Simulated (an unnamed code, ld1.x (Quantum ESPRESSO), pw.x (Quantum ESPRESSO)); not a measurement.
# platinum (Pt): does the ultrasoft potential hold in the solid?

- Element: Pt
- Generator: ld1.x (Quantum ESPRESSO) 7.5
- Type: ultrasoft
- Functional: PBE
- Relativity: scalar-relativistic
- Frozen core: [Kr] 4d10 4f14 5s2
- Valence charge: 16
- Reference configuration: 5p6 5d9 6s1 6p0
- Partial waves: 6s (bound): rcut 1.85, rcutus 2.40 bohr; 6s channel at 1.3 Ry: rcut 1.85, rcutus 2.40 bohr; 5p (bound): rcut 1.65, rcutus 1.80 bohr; 6p (bound, empty): rcut 1.65, rcutus 1.80 bohr; 5d (bound): rcut 1.90, rcutus 2.45 bohr; 5d channel at 0.75 Ry: rcut 1.90, rcutus 2.45 bohr
- Local potential: all-electron potential smoothed inside 1.90 bohr (lloc = -2)
- Core correction: a·sin(br)/r model core inside 0.90 bohr
- Augmentation charge: PSQ, radius 1.65 bohr

Crystal test: bcc Pt in pw.x 7.5, no spin, 15³ k-points, Fermi–Dirac smearing 0.01 Ry, cutoffs 55/440 Ry. The lattice is a test structure that the element need not adopt, and mesh and smearing are coarse.

pw.x input:

```
&control
  calculation='scf', prefix='x', pseudo_dir='./', outdir='./tmp', tstress=.true., disk_io='none'
/
&system
  ibrav=0, nat=1, ntyp=1, ecutwfc=55, ecutrho=440, nbnd=16,
  occupations='smearing', smearing='fd', degauss=0.01
/
&electrons
  conv_thr=1e-09, mixing_beta=0.4, electron_maxstep=70
/
ATOMIC_SPECIES
Pt 1.0 Pt.UPF
CELL_PARAMETERS angstrom
  -1.58272430 1.58272430 1.58272430
  1.58272430 -1.58272430 1.58272430
  1.58272430 1.58272430 -1.58272430
ATOMIC_POSITIONS crystal
Pt 0.0000 0.0000 0.0000
K_POINTS automatic
15 15 15 0 0 0
```

```bash
pw.x < Pt.scf.in > Pt.scf.out
```

**Question.** How does the run end?

**Answer.** It converges; the pressure is 2.31 GPa against -0.19 GPa from all-electron LAPW. Atomic configuration tests: test run stopped at test 1 of 7 (negative rho). The log shows:

```
     estimated scf accuracy    <       0.00220212 Ry
     iteration #  3     ecut=    55.00 Ry     beta= 0.40
     c_bands:  1 eigenvalues not converged
     negative rho (up, down):  1.413E-03 0.000E+00
     total energy              =    -198.13322986 Ry
     estimated scf accuracy    <       0.00160978 Ry
     iteration #  4     ecut=    55.00 Ry     beta= 0.40
     negative rho (up, down):  2.090E-03 0.000E+00
     total energy              =    -198.13347246 Ry
     estimated scf accuracy    <       0.00092844 Ry
     [... 3 iterations left out ...]
     iteration #  8     ecut=    55.00 Ry     beta= 0.40
     negative rho (up, down):  2.077E-03 0.000E+00
     total energy              =    -198.13360640 Ry
     estimated scf accuracy    <       0.00000102 Ry
     iteration #  9     ecut=    55.00 Ry     beta= 0.40
     negative rho (up, down):  2.083E-03 0.000E+00
     total energy              =    -198.13360652 Ry
     estimated scf accuracy    <       0.00000003 Ry
     iteration # 10     ecut=    55.00 Ry     beta= 0.40
     negative rho (up, down):  2.081E-03 0.000E+00
     total energy              =    -198.13360653 Ry
     estimated scf accuracy    <          2.9E-09 Ry
     iteration # 11     ecut=    55.00 Ry     beta= 0.40
     negative rho (up, down):  2.079E-03 0.000E+00
     the Fermi energy is    20.7936 ev
!    total energy              =    -198.13360653 Ry
     estimated scf accuracy    <          8.5E-11 Ry
     smearing contrib. (-TS)   =      -0.00448569 Ry
     The total energy is F=E-TS. E is the sum of the following terms:
     one-electron contribution =     -25.13769844 Ry
     hartree contribution      =      26.42114125 Ry
     xc contribution           =     -43.66697736 Ry
     ewald contribution        =    -155.74558630 Ry
     convergence has been achieved in  11 iterations
     negative rho (up, down):  2.079E-03 0.000E+00
          total   stress  (Ry/bohr**3)                   (kbar)     P=       23.13
     Message from routine punch:
     Nothing written, as per user request (disk_io='none')
```

Timing: one of the runs behind this took 1.3 s of wall time on one thread of Arm Neoverse V1. The host was shared with other jobs.
